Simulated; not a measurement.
# NbN: the cost of one run

Program: an electronic-structure code. Level of theory: DFT LDA, scalar-relativistic, plane waves, PAW. These are calculated values, not measurements.

### 1 Starting point

Symmetry: P-6m2, No. 187, hexagonal system. The conventional cell has a = 2.940 Å, b = 2.940 Å, c = 2.790 Å, α = 90.00°, β = 90.00°, γ = 120.00°. Nb (site symmetry -6m2) has 6 N at 2.20 Å as nearest neighbours. N (site symmetry -6m2) has 6 Nb at 2.20 Å as nearest neighbours.

As a file:

```cif
data_structure
_symmetry_space_group_name_H-M 'P 1'
_symmetry_Int_Tables_number 1
_cell_length_a 2.9400
_cell_length_b 2.9400
_cell_length_c 2.7900
_cell_angle_alpha 90.000
_cell_angle_beta 90.000
_cell_angle_gamma 120.000
_cell_volume 20.88
loop_
_atom_site_label
_atom_site_type_symbol
_atom_site_fract_x
_atom_site_fract_y
_atom_site_fract_z
_atom_site_occupancy
Nb1 Nb 0.00000 0.00000 0.50000 1
N1 N 0.66667 0.33333 0.00000 1
```

The structure comes from the Crystallography Open Database.

### 2 A first look at the start

File input.yaml:

```yaml
crystal:
  lattice:
    - [2.9399979704, 0.0, 0.0]
    - [-1.4699989852, 2.5461129295, 0.0]
    - [0.0, 0.0, 2.79]
  atoms:
    - { symbol: Nb, position: [0.0, 0.0, 0.5] }
    - { symbol: "N", position: [0.6666666667, 0.3333333333, 0.0] }
basis:
  ecutwfc: 420
kpoints:
  mp_grid: { grid: [9, 9, 6] }
hamiltonian:
  xc: lda
scf:
  occupations: { method: gaussian, width: 0.1 }
output:
  forces: true
  stress: true
  eigenvalues: true
```

Launch:

```bash
dft run input.yaml --threads 1 --pin off --max-ram 1228MiB --backend cpu --events-out ev --progress --plain --runs-dir out
```

Q: Estimate wall time and peak memory on 1 thread of an Arm CPU, shared host.

About 2 s, with a peak of 0.27 GiB.
